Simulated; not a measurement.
V started on a Ca site in rocksalt CaO, 64 atoms, charge +2

Computed with an electronic-structure code, DFT, PBEsol, PAW, plane waves.

Command:

```sh
dft run in.yaml --threads 8 --pin off --max-ram 118750MiB --runs-dir r --events-out ev --progress --plain --backend cuda --devices 0, --max-vram 170GiB
```

The input less its lattice and atoms (starting moments on atoms near the defect: 3 μB in all):

```yaml
crystal:
  symmetry: { detect: false }
kpoints:
  mp_grid: { grid: [1, 1, 1], shift: [0.25, 0.25, 0.25] }
hamiltonian:
  xc: pbesol
total_charge: 2
magnetization:
  spin_polarized: true
scf:
  occupations: { method: fermi_dirac, width: 0.01 }
relax:
  f_tol: 0.03
  max_steps: 80
  escape_saddle: false
  adjacent_minimum: "off"
output:
  forces: true
  eigenvalues: true
  populations: true
  charged_corrections: { epsilon: 11.9 }
```

Start:

```
O Ca V
1.0
     9.53520    0.00000    0.00000
     0.00000    9.53520    0.00000
     0.00000    0.00000    9.53520
O Ca V
32 31 1
Direct
  0.24981 0.99894 0.00216
  0.25067 0.99757 0.50046
  0.25424 0.49745 0.00303
  0.25066 0.49806 0.50017
  0.74977 0.00199 0.99861
  0.75010 0.00028 0.49858
  0.74924 0.49883 0.99749
  0.75133 0.49844 0.49993
  0.99857 0.24852 0.00120
  0.00236 0.25047 0.50283
  0.00027 0.74828 0.99882
  0.99644 0.74857 0.49990
  0.50143 0.25330 0.00304
  0.50079 0.24712 0.50086
  0.50330 0.75060 0.99831
  0.49660 0.75186 0.49989
  0.00091 0.00011 0.24837
  0.00219 0.99438 0.74943
  0.99897 0.49859 0.24771
  0.99786 0.50158 0.74787
  0.50286 0.99902 0.25100
  0.49803 0.00041 0.74815
  0.50290 0.49832 0.25289
  0.50192 0.49767 0.75342
  0.24810 0.25342 0.25087
  0.24777 0.24893 0.75005
  0.24879 0.74889 0.24564
  0.24914 0.74642 0.74954
  0.75067 0.24986 0.25180
  0.75064 0.25316 0.75169
  0.75302 0.74975 0.25193
  0.75014 0.74970 0.75284
  0.99877 0.99993 0.99857
  0.00284 0.00076 0.50034
  0.99812 0.49891 0.00125
  0.99914 0.50050 0.50145
  0.49993 0.00023 0.99711
  0.50008 0.00031 0.49829
  0.50045 0.50047 0.99965
  0.25198 0.24924 0.99887
  0.25285 0.24503 0.49987
  0.25107 0.75085 0.00007
  0.25328 0.74967 0.49757
  0.75067 0.24919 0.99798
  0.74774 0.24969 0.49858
  0.75009 0.75226 0.00085
  0.74737 0.74805 0.49889
  0.24951 0.99747 0.24638
  0.24489 0.00317 0.75059
  0.25008 0.50402 0.25267
  0.25144 0.49932 0.75350
  0.75041 0.00125 0.24935
  0.74876 0.99993 0.74662
  0.74784 0.49973 0.24757
  0.74907 0.50047 0.74809
  0.00341 0.24874 0.24719
  0.00315 0.25205 0.75139
  0.00055 0.74971 0.24919
  0.00477 0.74893 0.74975
  0.49793 0.24995 0.24930
  0.49979 0.25094 0.74964
  0.49949 0.74910 0.24927
  0.50000 0.75480 0.74794
  0.49588 0.50310 0.49941
```

Steps:

| step | energy less the first (eV) | largest force component (eV/Å) |
| --- | --- | --- |
| start | 0.000 | 2.576 |
| 1 | -2.599 | 1.882 |
| 2 | -3.686 | 0.349 |
| 3 | -3.782 | 0.257 |
| 4 | -3.807 | 0.217 |
| 5 | -3.833 | 0.235 |
| 6 | -3.847 | 0.092 |
| 7 | -3.853 | 0.035 |
| 8 | -3.856 | 0.009 |

A structure on the way, about -3.69 eV from the start:

```xyz
64
Lattice="9.5352 0.0000 0.0000 0.0000 9.5352 0.0000 0.0000 0.0000 9.5352" Properties=species:S:1:pos:R:3 pbc="T T T"
O     2.3994    9.5306    0.0053
O     2.4133    9.5259    4.7661
O     2.4334    4.7593    0.0035
O     2.7738    4.7649    4.7741
O     7.1444    0.0035    9.5274
O     7.1206    9.5345    4.7657
O     7.1206    4.7656    9.5337
O     6.8167    4.7648    4.7613
O     0.0006    2.3901    0.0013
O     0.0099    2.4142    4.7762
O     0.0032    7.1351    9.5317
O     9.5319    7.1074    4.7605
O     4.7666    2.4226    0.0079
O     4.7644    2.6633    4.7688
O     4.7758    7.1246    9.5333
O     4.7555    6.8432    4.7644
O     0.0069    9.5320    2.3857
O     0.0118    9.5208    7.1381
O     0.0045    4.7623    2.4078
O     0.0014    4.7640    7.1101
O     4.7725    9.5295    2.4142
O     4.7676    9.5325    7.1191
O     4.7845    4.7668    2.7624
O     4.7567    4.7585    6.8310
O     2.3952    2.4021    2.4007
O     2.3918    2.3929    7.1417
O     2.4001    7.1289    2.3863
O     2.3961    7.1201    7.1349
O     7.1357    2.3992    2.4070
O     7.1362    2.4040    7.1418
O     7.1395    7.1342    2.3999
O     7.1296    7.1414    7.1382
Ca    9.5319    0.0003    9.5290
Ca    0.0038    0.0012    4.7629
Ca    9.5268    4.7687    0.0044
Ca    9.5234    4.7639    4.7684
Ca    4.7749    0.0027    9.5255
Ca    4.7683    0.0052    4.7613
Ca    4.7747    4.7695    9.5082
Ca    2.3755    2.3710    9.5347
Ca    2.3745    2.3546    4.7630
Ca    2.3704    7.1624    9.5347
Ca    2.3770    7.1693    4.7654
Ca    7.1661    2.3679    9.5276
Ca    7.1601    2.3673    4.7627
Ca    7.1662    7.1687    9.5251
Ca    7.1645    7.1644    4.7638
Ca    2.3678    9.5254    2.3575
Ca    2.3634    0.0080    7.1645
Ca    2.3697    4.7713    2.3664
Ca    2.3704    4.7675    7.1767
Ca    7.1660    0.0091    2.3702
Ca    7.1693    9.5343    7.1499
Ca    7.1675    4.7619    2.3643
Ca    7.1619    4.7735    7.1616
Ca    0.0069    2.3646    2.3660
Ca    0.0036    2.3764    7.1606
Ca    9.5298    7.1613    2.3671
Ca    0.0074    7.1570    7.1598
Ca    4.7655    2.3655    2.3694
Ca    4.7732    2.3658    7.1560
Ca    4.7742    7.1699    2.3658
Ca    4.7697    7.1766    7.1582
V     4.7398    4.7854    4.7450
```

End:

```
O Ca V
1.0
     9.53520    0.00000    0.00000
     0.00000    9.53520    0.00000
     0.00000    0.00000    9.53520
O Ca V
32 31 1
Direct
  0.25139 0.99981 0.99981
  0.25481 0.99982 0.49971
  0.25477 0.49981 0.00004
  0.29939 0.49978 0.50035
  0.74895 0.99980 0.99980
  0.74547 0.99971 0.49971
  0.74550 0.49982 0.99993
  0.70192 0.49968 0.50024
  0.00021 0.25167 0.99980
  0.00025 0.25661 0.49974
  0.00021 0.74797 0.99982
  0.00009 0.74301 0.49973
  0.50015 0.25463 0.99983
  0.50030 0.27919 0.49948
  0.50016 0.74504 0.99981
  0.50021 0.71932 0.49956
  0.00020 0.99981 0.25161
  0.00022 0.99981 0.74791
  0.00018 0.49982 0.25668
  0.00015 0.49988 0.74307
  0.50015 0.99982 0.25452
  0.50015 0.99982 0.74487
  0.50021 0.49984 0.28198
  0.50033 0.49991 0.72264
  0.25129 0.25196 0.25180
  0.25125 0.25186 0.74765
  0.25134 0.74763 0.25185
  0.25129 0.74782 0.74767
  0.74907 0.25195 0.25181
  0.74921 0.25180 0.74771
  0.74901 0.74767 0.25183
  0.74917 0.74791 0.74776
  0.00020 0.99983 0.99974
  0.00013 0.99983 0.49979
  0.00013 0.49980 0.99970
  0.99906 0.49978 0.49989
  0.50016 0.99983 0.99961
  0.50016 0.00042 0.49971
  0.50014 0.49983 0.99687
  0.24983 0.24884 0.99972
  0.25257 0.24860 0.49974
  0.24983 0.75078 0.99973
  0.25256 0.75106 0.49981
  0.75051 0.24887 0.99973
  0.74765 0.24854 0.49977
  0.75055 0.75079 0.99975
  0.74770 0.75113 0.49983
  0.24979 0.99982 0.24878
  0.24986 0.99984 0.75069
  0.25246 0.49977 0.24832
  0.25261 0.49983 0.75092
  0.75053 0.99979 0.24878
  0.75052 0.99983 0.75074
  0.74771 0.49981 0.24839
  0.74764 0.49985 0.75104
  0.00017 0.24941 0.24936
  0.00018 0.24944 0.75014
  0.00018 0.75018 0.24940
  0.00017 0.75023 0.75018
  0.50015 0.25090 0.25074
  0.50021 0.25119 0.74833
  0.50015 0.74877 0.25072
  0.50023 0.74858 0.74845
  0.50012 0.50010 0.49856
```

The run converged.

Time: 15 s of wall time on one NVIDIA GB200 with 8 processor threads, on a host shared with other runs; peak host memory 1.9 GiB.

(1) How much energy did the relaxation gain, and which atom moved most?

The moment started at 3 μB and ended at 1.0 μB; no other spin state is shown. The one k point has no symmetry partners, which can distort the end along one axis.

## Answers

(1) 3.86 eV in 8 steps, from a start with small random displacements; atom 8 (O) moved 0.47 Å, the median atom 0.04 Å (drift of the whole cell removed).
